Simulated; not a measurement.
Sn3Br polymorphs, one row open

These are results of DFT PBE, scalar-relativistic, plane waves, PAW, not measurements. All cells share a 420 eV cutoff and Γ-centred k meshes spaced at most about 0.3 Å⁻¹ (about 0.25 or finer for metals, 2π included). No spin polarisation.

These are static total energies at zero pressure. Rows are sorted by volume; energies count from the lowest form computed. Coordination counts Sn atoms around Br (those within 1.25 times the shortest such distance or 1.15 times the sum of covalent radii; the shortest distance is added where it is long for a bond).

```tsv
row	form	source	atoms	coordination	V (Å³/atom)	gap on mesh (eV)	ΔE (meV/atom)
1	P6_3/mmc	invented	8	Br 12 from 3.4 Å	28.6	0	89
2	Pm-3m	invented	4	Br 12 from 3.4 Å	28.6	0	122
3	Pm-3n	invented	8	Br 12 from 3.4 Å	29.4	0	?
4	P6/mmm	invented	4	Br 6 from 3.2 Å	29.6	0	0
5	anti-ReO3 type, Pm-3m	invented	4	Br 6	47.1	0	837
```

The cell of row 3:

Space group Pm-3n (No. 223). a = 6.170 Å, b = 6.170 Å, c = 6.170 Å, α = 90.00°, β = 90.00°, γ = 90.00°
```json
{"atom": "Sn", "site": "6c", "symmetry": "-4m.2", "x": "0.2500", "y": "0.0000", "z": "0.5000"}
{"atom": "Br", "site": "2a", "symmetry": "m-3.", "x": "0.0000", "y": "0.0000", "z": "0.0000"}
```

Q: How far above the lowest form does the open row lie?

A: 117 meV/atom, which puts it above row 1 and below row 2. Counting Sn atoms around Br, row 3 has Br 12 from 3.4 Å and the lowest form (row 4) has Br 6 from 3.2 Å.

An observed structure of this formula, if there is one, may be missing.

The k mesh leaves some 4 meV/atom of noise in the energy of each metallic cell. In P6/mmm, Pm-3m at 28.6 Å³/atom, Pm-3m at 47.1 Å³/atom an odd number of electrons in the primitive cell allows no gap without spin; a larger cell or a magnetic state could open one. Cells relaxed within their symmetry can be saddle points. Some types were kept out of the candidates beforehand, so the set may lack a known form.
